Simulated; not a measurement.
**ThNF in the PbFCl-type structure**

Computed with an electronic-structure code (plane waves, PAW, 420 eV cutoff): PBE, scalar-relativistic, no spin polarisation, 6×6×4 k-mesh, Gaussian smearing of 0.05 eV; PAW files: the program's generated set soft_2.

```xyz
6
Lattice="4.0659 0.0000 0.0000 0.0000 4.0659 0.0000 0.0000 0.0000 6.0521" Properties=species:S:1:pos:R:3 pbc="T T T"
Th    2.0329    0.0000    1.1575
Th    0.0000    2.0329    4.8946
N     0.0000    0.0000    0.0000
N     2.0329    2.0329    0.0000
F     2.0329    0.0000    3.5648
F     0.0000    2.0329    2.4873
```

The structure was built from a prototype; whether the compound forms in it isn't claimed.

Elastic constants come from the stress of slightly strained cells with relaxed atoms, in GPa, Voigt order xx, yy, zz, yz, xz, xy in the Cartesian frame of the vectors above.

Task: Give the elastic tensor.

Result: 
```
145  20  58   0   0   0
 20 145  58   0   0   0
 58  58 184   0   0   0
  0   0   0 -25   0   0
  0   0   0   0 -25   0
  0   0   0   0   0  75
```

Task: Is the crystal mechanically stable, and what are its polycrystalline moduli?

Result: Unstable: the tensor has an eigenvalue of -25 GPa, so some strain lowers the energy and averaged moduli mean nothing. This holds for the static lattice at 0 K; thermal motion can hold such a phase at higher temperature.

It took about 8 core-minutes on a shared host.

These numbers lack spin–orbit coupling.
